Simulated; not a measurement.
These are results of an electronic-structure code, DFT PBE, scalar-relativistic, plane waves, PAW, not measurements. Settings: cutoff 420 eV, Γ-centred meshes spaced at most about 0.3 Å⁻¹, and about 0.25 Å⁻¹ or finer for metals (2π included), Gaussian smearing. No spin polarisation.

These are static total energies at zero pressure.

Compare these two cells of Nb₂B₄Pt, each relaxed at this level.

1.

```
Nb B Pt
1.0
    -2.41064    2.41064    3.33329
     2.41064   -2.41064    3.33329
     2.41064    2.41064   -3.33329
Nb B Pt
2 4 1
Direct
  0.75000 0.25000 0.50000
  0.25000 0.75000 0.50000
  0.31863 0.31863 0.63726
  0.68137 0.68137 0.36274
  0.31863 0.68137 0.00000
  0.68137 0.31863 0.00000
  0.00000 0.00000 0.00000
```

2.

```
Nb B Pt
1.0
     3.12265    0.00000    0.00000
    -1.56133    2.70430    0.00000
     0.00000    0.00000    9.06287
Nb B Pt
2 4 1
Direct
  0.00000 0.00000 0.17981
  0.00000 0.00000 0.82019
  0.33333 0.66667 0.35587
  0.66667 0.33333 0.64413
  0.66667 0.33333 0.00321
  0.33333 0.66667 0.99679
  0.00000 0.00000 0.50000
```

Question: Which form is favoured at zero pressure, and by what margin per atom?

Answer: Cell 2 is lower, by 34 meV/atom. Cell 1 has space group I4/mmm (No. 139), 11.1 Å³/atom and no gap on its mesh; cell 2 has space group P-3m1 (No. 164), 10.9 Å³/atom and no gap. Counting B atoms around Nb and Pt (those within 1.25 times the shortest such distance or 1.15 times the sum of covalent radii), cell 1 has Nb 8, Pt 4 and cell 2 has Nb 9, Pt 6. Cell 1 holds B–B units of three or more atoms (shortest 1.75 Å); cell 2 holds B–B nets (shortest 1.80 Å). In cell 1, around Nb lie 8 B at 2.43 Å and 4 Pt at 2.93 Å; around B lie 2 B at 1.75 Å, 1 Pt at 2.17 Å and 4 Nb at 2.43 Å; Pt is surrounded by 4 B at 2.17 Å and 8 Nb at 2.93 Å. In cell 2, around Nb lie 9 B at 2.41–2.45 Å and 1 Pt at 2.90 Å; B on its first site has 3 Pt at 2.23 Å and 3 Nb at 2.41 Å; Pt has 6 B at 2.23 Å and 2 Nb at 2.90 Å; 1 more site not described. Both come from invented guesses.

Spin–orbit coupling, which can matter for Pt, is left out. Cells relaxed within their symmetry can be saddle points.
